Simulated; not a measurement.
# Li3P: a single-point run

Wanted: a converged single-point run for Li3P, and a check of what comes out. The structure is shown as the input types it. The cell is built on a prototype (BiF3 type) and needn't be the phase found in nature.

Computed with an electronic-structure code (density functional or hybrid calculation with the settings of its input, plane waves (as first typed), unless a step's input says otherwise).

## Step 1: The starting structure

It takes space group Fm-3m (No. 225, cubic). Conventional cell: a = 5.931 Å, b = 5.931 Å, c = 5.931 Å, α = 90.00°, β = 90.00°, γ = 90.00°. Li (site symmetry -43m) has 4 Li at 2.57 Å and 4 P at 2.57 Å as nearest neighbours. Li (site symmetry m-3m) has 8 Li at 2.57 Å as nearest neighbours. P (site symmetry m-3m) has 8 Li at 2.57 Å as nearest neighbours.

Structure file:

```
CELL_PARAMETERS angstrom
0.00000 2.96558 2.96558
2.96558 0.00000 2.96558
2.96558 2.96558 0.00000
ATOMIC_POSITIONS crystal
Li 0.25000 0.25000 0.25000
Li 0.75000 0.75000 0.75000
Li 0.50000 0.50000 0.50000
P 0.00000 0.00000 0.00000
```

## Step 2: The calculation

The input, input.yaml:

```yaml
crystal:
  lattice:
    - [0.0, 2.9655817349, 2.9655817349]
    - [2.9655817349, 0.0, 2.9655817349]
    - [2.9655817349, 2.9655817349, 0.0]
  atoms:
    - { symbol: Li, position: [0.25, 0.25, 0.25] }
    - { symbol: Li, position: [0.75, 0.75, 0.75] }
    - { symbol: Li, position: [0.5, 0.5, 0.5] }
    - { symbol: P, position: [0.0, 0.0, 0.0] }
kpoints:
  mp_grid: { grid: [6, 6, 6] }
hamiltonian:
  xc: pbe
scf:
  occupations: { method: fixed }
  n_extra_bands: 5
  convergence: { dr2_threshold: 0.01 }
  max_iter: 91
output:
  forces: true
  stress: true
  eigenvalues: true
```

On the command line:

```sh
$ dft run input.yaml --threads 4 --pin off --max-ram 3686MiB --backend cpu --events-out ev --progress --plain --runs-dir out
```

**Question.** How will this run end, and is anything wrong with its input?

This run ends as converged, with warnings (force scf threshold loose, stress scf threshold loose). Its log warns: «scf.convergence.dr2_threshold = 1e-2 eV is looser than this run's default, which is 1e-7 eV or tighter. The error in the forces grows as the threshold's square root ...»

The threshold asked is loose, but the program put off the close and ended at dr2 = 4.1e-9, so little accuracy was lost here.

Run again and compare: delete scf.convergence.dr2_threshold (the default then holds).

Of two timed runs behind this (inputs of 4 atoms), the shorter took 0.69 s of wall time and the longer 0.7 s, on 4 threads of Arm Neoverse N1. For example: PBE single point, 0.69 s. The hosts were shared, and the program was a development build.
